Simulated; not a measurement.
# Understanding BaF2, relaxed from a CdCl2-type start to space group Fm-3m (read at 0.02 Å) from first principles

**The experiment.** The Crystallography Open Database holds a cell as deposited of cubic BaF2 (space group Fm-3m), temperature not stated (1963): a = 6.200 Å, 19.86 Å³/atom.

Computed with an electronic-structure code (plane waves, PAW, 420 eV cutoff): PBE, scalar-relativistic, no spin polarisation, Γ-centred 10×10×10 mesh, 0.05 eV Gaussian smearing. The datasets are the program's generated set soft_2.

The start was a prototype's sites filled with these elements; the Crystallography Open Database holds the compound in this structure.

The relaxed structure (symmetry read at 0.01 Å). It takes space group Fm-3m (No. 225, cubic). Conventional cell: a = 6.247 Å, b = 6.247 Å, c = 6.247 Å, α = 90.00°, β = 90.00°, γ = 90.00°. Ba (site symmetry m-3m) is surrounded by 8 F at 2.70 to 2.71 Å. Around F (site symmetry -43m) lie 4 Ba at 2.70 to 2.71 Å. (Neighbours are counted to 15 % beyond the shortest distance.)

Problem. Should it be a metal or an insulator?

Solution. Formal charges Ba²⁺, F⁻ balance and leave closed shells on every ion, so a band insulator is expected, and the gap is 6.73 eV.

Problem. What kind of gap is it?

Solution. It is indirect: 6.73 eV, against 6.81 eV for the smallest direct gap. Within 0.6 eV of the edges the projected states are 97 % F 2p at the top of the valence band and 79 % Ba 6s at the bottom of the conduction band. Crossing the gap moves an electron from the anion's filled p shell to the metal's empty orbitals, as in ionic insulators.

Problem. What fixes the bond lengths?

Solution. Shannon's ionic radii give a check on the bond lengths: Ba²⁺ with 8 neighbours 1.42 Å + F⁻ 1.31 Å = 2.73 Å against a computed mean of 2.70 Å. Sums and bonds agree within 3 %, so ion sizes set the bond lengths.

Problem. How ionic is it?

Solution. Bader charges against formal ones: Ba +1.69 (+2), F −0.84 (−1). The cations give up 84 % of the formal charge; Bader charges stay under formal ones because the anions' density reaches into the cations' basins, though a share this high marks a strongly ionic bond.

Problem. How stiff is it, in energy terms?

Solution. B0·V0 = 53.8 GPa × 20.31 Å³ = 6.83 eV/atom sets the scale: near the minimum ΔE ≈ ½ B0 V0 x², with x = V/V0 − 1, and a pressure of 0.5 GPa squeezes the volume by about 1 %. At the ends of the curve: x = −5.5 % predicts 10.3 meV/atom and the run gives 11.5; x = +10.0 % predicts 34.2 meV/atom and the run gives 28.5. Compression costs more and expansion less than the parabola says, since the crystal stiffens as it shrinks; B0′ measures that.

Problem. Which Debye temperature follows from the elastic moduli?

Solution. K = 54 GPa and G = 24 GPa (Hill). With a density of 4.777 g/cm³ (mean mass 58.4 u, 20.31 Å³/atom), K = 53.9 and G = 23.92 GPa from the unrounded constants, v_l = √((K + 4G/3)/ρ) = 4240 m/s and v_t = √(G/ρ) = 2240 m/s. The mean [(1/v_l³ + 2/v_t³)/3]^(−1/3) is 2500 m/s, and θ_D = (ħ/k_B)(6π²/V)^(1/3) v_m ≈ 270 K, with V the volume an atom.

All results together:

```
Volume                                                : 20.31 Å³/atom
Band gap                                              : 6.73 eV
Smallest direct gap                                   : 6.81 eV
Bader charges                                         : Ba 1.69; F -0.84 e
Formation energy from the elements (0 K, uncorrected) : -3.89 eV/atom
Bulk modulus (Birch–Murnaghan)                        : 54 GPa
Pressure derivative B0′                               : 4.7
Shear modulus (Hill)                                  : 24 GPa
Young's modulus                                       : 63 GPa
Poisson's ratio                                       : 0.31
Elastically stable                                    : yes
```

**Comparison.** The computed cell (6.247 Å, 20.31 Å³/atom) differs from the database's by +2.3 % in volume, about +0.8 % in length. PBE usually overestimates volumes by a few per cent. The static lattice also lacks zero-point motion and thermal expansion, roughly 1.1 to 2.8 % in volume at 300 K (room temperature assumed) by Grüneisen's rule, γ·3k_BT/(B0·V0) with γ of 1 to 2.5, so its own overestimate is larger than the figure.

Kohn–Sham gaps of semilocal functionals lie under measured ones, often by a third or more. For elements this heavy, spin–orbit coupling would shift levels and gaps; it isn't included here.

Wall-clock times with 3 atoms in the input, where recorded: PBE fixed-volume relaxation (7 runs), 5.7 to 7.5 s each; PBE single point, 19 s; PBE elastic-constant run, 2 min. They ran on 2 threads of Arm Neoverse V2. Launch command: `dft run input.yaml --threads 2 --pin off --max-ram 2662MiB --backend cpu --events-out ev --progress --plain --runs-dir out`. This isn't a like-for-like benchmark. The hosts were shared, so the times are rough. The program was a development build.
